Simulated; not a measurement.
input.yaml

```yaml
crystal:
  lattice:
    - [-1.3984527048, 1.3984527048, 1.3984527048]
    - [1.3984527048, -1.3984527048, 1.3984527048]
    - [1.3984527048, 1.3984527048, -1.3984527048]
  atoms:
    - { symbol: Ni, position: [0.0, 0.0, 0.0], spin: 0.8 }
hamiltonian:
  xc: revpbe
  pseudopotentials:
    kind: paw
    paw:
      Ni: "pseudopotentials/Ni.paw"
basis:
  ecutwfc: 420
  fft_grid_basis: typed
kpoints:
  mp_grid: { grid: [16, 16, 16], shift: [0, 0, 0] }
magnetization:
  spin_polarized: true
scf:
  occupations: { method: fermi_dirac, width: 0.05 }
relax:
  max_steps: 60
  f_tol: 0.01
  cell: {}
```

Terminal output

```
Engine: dft, aarch64-unknown-linux-gnu
Pseudopotentials: kind: paw
Pseudopotential: Ni, paw, valence charge 18, recommended cutoff 420 eV (normal) 
Functional definition: revPBE
  parameter kappa = 1.245
  parameter beta = 0.06672455060314922
  exchange = pbe_x(kappa = kappa, mu = beta*pi^2/3)
  correlation = pbe_c(beta = beta)
Crystal: 1 atoms, lattice volume = 10.940 Å³
Basis set: ecut = 420 eV, 201 PW (Γ), exchange–correlation on 36×36×36 points (8 copies of the dense FFT grid, shifted against one another)
Bands: 14, of which v1, the nominal top of the filled ones, is band 9 counted from 1 (8 counted from 0)
Symmetry: 48 space group operations
Space group: Im-3m (ITA 229), of the structure as read, at distance tolerance 2.2e-5 Å
Magnetic group: BNS 229.140 (UNI 1642), of the structure as read, at distance tolerance 2.2e-5 Å
k-points: 145 of 4096
Non-local potential: Ni, projectors of the file, l = 0: 3, l = 1: 2, l = 2: 3, l = 3: 1
PAW form: soft (Blöchl's): semilocal exchange-correlation on the pseudo side does not see the compensation charge
PAW frozen core: Ni, regenerated for the run's functional, and the local potential with it (the file was generated under x = pbe(κ = 0.804, μ = 0.2195149727645171), c = pbe(β = 0.06672455060314922))
PAW one-centre angular grid: Ni, 590 points (default); XC on 64 Gauss nodes
Initial density: superposition of atomic densities (chi_scale 0.1, normalization cell)
Starting moments: Σ|m| = 0.8 μB on 1 of 1 site
Initial wavefunctions: pseudopotential atomic-orbital guess
Functional: x = revpbe(κ = 1.245, μ = 0.2195149727645171), c = pbe(β = 0.06672455060314922)
iter 1 solved again at ethr=2.56e-3 eV; its pass at ethr=3.10e-3 eV (dr2=4.60e-1 eV) is discarded
SCF iter   1: F=—  HF=-5842.325896 eV  |F-HF|=—  |Δ(HF+E_count)|=         —  Δρ=5.50e-2 (↑2.69e-2 ↓5.50e-2)  dr2=4.64e-1  dr2_m=2.13e-2  M=0.758 μB ∫|m|=0.800 μB  β_m=0.30  ethr=2.56e-3  ⟨swp⟩=1.0  Hψ=27496  notcnv=0
Mixer restart at iter 1: flushing history
SCF iter   2: F=—  HF=-5842.320563 eV  |F-HF|=—  |Δ(HF+E_count)|=   5.33e-3  Δρ=3.96e-2 (↑3.96e-2 ↓2.86e-2)  dr2=2.26e-1  dr2_m=5.81e-3  M=0.713 μB ∫|m|=0.768 μB  β_m=0.24  ethr=2.56e-3  ⟨swp⟩=2.3  Hψ=6800  notcnv=0
SCF iter   3: F=—  HF=-5842.486560 eV  |F-HF|=—  |Δ(HF+E_count)|=         —  Δρ=1.78e-2 (↑1.21e-2 ↓1.78e-2)  dr2=2.98e-2  dr2_m=3.82e-3  M=0.668 μB ∫|m|=0.718 μB  β_m=0.24  ethr=1.25e-3  ⟨swp⟩=2.0  Hψ=7561  notcnv=0  defer=126
Mixer restart at iter 3: flushing history
...
SCF iter   6: F=—  HF=-5843.205309 eV  |F-HF|=—  |Δ(HF+E_count)|=   3.42e-8  Δρ=2.28e-6 (↑9.06e-7 ↓2.28e-6)  dr2=6.97e-10  dr2_m=5.55e-11  M=0.562 μB ∫|m|=0.638 μB  β_m=0.92  ethr=3.26e-11  ⟨swp⟩=2.4  Hψ=6420  notcnv=0
SCF iter   7: F=—  HF=-5843.205309 eV  |F-HF|=—  |Δ(HF+E_count)|=   7.01e-8  Δρ=5.62e-7 (↑4.95e-7 ↓5.62e-7)  dr2=7.54e-11  dr2_m=2.01e-13  M=0.562 μB ∫|m|=0.638 μB  β_m=0.96  ethr=3.87e-12  ⟨swp⟩=2.1  Hψ=6517  notcnv=0
SCF iter   8: F=—  HF=-5843.205309 eV  |F-HF|=—  |Δ(HF+E_count)|=  9.64e-11  Δρ=2.77e-7 (↑2.22e-7 ↓2.77e-7)  dr2=1.67e-11  dr2_m=9.47e-14  M=0.562 μB ∫|m|=0.638 μB  β_m=0.98  ethr=1.00e-12  ⟨swp⟩=1.9  Hψ=5180  notcnv=0
SCF iter   9: F=—  HF=-5843.205309 eV  |F-HF|=—  |Δ(HF+E_count)|=  1.27e-11  Δρ=1.70e-8 (↑1.70e-8 ↓1.58e-8)  dr2=7.25e-14  dr2_m=7.39e-17  M=0.562 μB ∫|m|=0.638 μB  β_m=0.99  ethr=1.00e-12  ⟨swp⟩=1.0  Hψ=4060  notcnv=0
SCF iter  10: F=-5843.205309 eV  HF=-5843.205309 eV  |F-HF|=9.09e-13  |Δ(HF+E_count)|=  9.09e-13  Δρ=2.64e-9 (↑2.27e-9 ↓2.64e-9)  dr2=1.96e-15  dr2_m=3.53e-17  M=0.562 μB ∫|m|=0.638 μB  ethr=1.00e-12  ⟨swp⟩=3.0  Hψ=14166  notcnv=0
SCF 5 converged in 10 iterations: F = -5843.205309 eV  dr2 = 1.96e-15
relax step   5: F+E_penalty+E_count = -5843.20530887 eV  Δ(F+E_penalty+E_count) = -1.329e-4 eV  max|allowed force component| = 0.000e0 eV/Å  Δτ_max = 0.0000 Å  P = -0.033 GPa  Ω = 11.218 Å³  stress off target by 3.26e-2 GPa  SCF on the basis re-selected at this cell (its energy is not comparable with the rows above)  (10 SCF iters)
basis re-selected at this cell: Δ(F+E_penalty+E_count) = -1.329e-4 eV, ΔP = -0.031 GPa vs the last step (what re-selecting the basis moved, of the pressure what is left beyond the Pulay correction that the steps carried, after the strain that the cell walked since its last selection, with what the two solves' SCF thresholds leave and, on support functions, any second-order correction that the steps lacked; it is no measure of the basis error at this ecutwfc). This SCF's stress stands 3.26e-2 GPa from its target on what of the cell is left free (relax.cell.stress_tol is 5.00e-2 GPa) and its largest allowed force component is 0.00e0 eV/Å (relax.f_tol is 1.00e-2 eV/Å): within both
SCF converged after 10 iterations
Magnetization: 0.5625 μB (9.2812 up, 8.7188 down)
Absolute magnetization: 0.6391 μB (∫|ρ↑−ρ↓|, with the PAW one-centre terms)
Spin contamination: 0.0061 ħ² per cell (⟨S²⟩ above its minimum at these occupations)
Per-site moments (μB) at R_I (Å): [(0.5973397494914879, 1.0075568683808327)]
Free energy (F): -5843.205309 eV
Harris-Foulkes:  -5843.205309 eV  (|F-HF|=9.09e-13)
Internal energy: -5843.192306 eV  (E = F + TS)
E sigma→0 (E₀):  -5843.198808 eV
Entropy (-TS):   -0.013003 eV (-13.003 meV/atom)
Fermi energy:    17.465862 eV
--- Per-component energies (eV) ---
  E_band       = -292.867378
  E_kinetic    = 281.670216
  E_local      = -3489.777672  (includes V_loc(G=0)·N_el)
  E_nonlocal   = 636.813654
  E_hartree    = 1457.038977
  E_xc         = -84.416633
  E_vxc        = -108.736210  (∫ρ·V_xc dr)
  E_paw        = -1634.522852  (= ΣΔE_a)
  E_vpaw       = -526.915888  (= ΣTr[D̂ρ^β])
  E_aug_tail   = 0.000572  (compensation charges beyond the density's cutoff)
  E_ewald      = -3009.967086
  E_core_change = -0.031482  (= ΣΔE_core)
  E_smearing   = -0.013003  (= −TS)
  E_closure    = -0.000000  (closes the sum)
  Σ components = -5843.205309   (vs F -5843.205309, Δ=0.00e0)
--- Forces (eV/Å), atoms counted from 1 ---
  atom   1  Ni    -0.00000000    -0.00000000    -0.00000000
  max |Σ_I F_I| component: 7.81e-32 eV/Å
--- Stress (GPa, compression-positive) ---
       -0.032552      -0.000000      -0.000000
       -0.000000      -0.032552      -0.000000
        0.000000       0.000000      -0.032552
  P = ⅓ Tr σ = -0.0326 GPa (-0.326 kbar)
--- Relaxed structure (4 steps of the walk, 4 accepted, 1 SCFs on fresh bases) ---
  F+E_penalty+E_count = -5843.20530887 eV   max|allowed force component| = 0.000e0 eV/Å   (the final SCF, on the basis selected at the relaxed cell)
  cell:  # Å, volume = 11.2180 Å³
    - [-1.41021388892977, 1.41021388892977, 1.41021388892977]
    - [1.41021388892977, -1.41021388892977, 1.41021388892977]
    - [1.41021388892977, 1.41021388892977, -1.41021388892977]
  atoms:
    - { symbol: Ni, position: [0.0, 0.0, 0.0] }
```

Time and hardware: the revPBE relaxation behind this took 11 s on 2 threads (processor not recorded). The program was a development build.
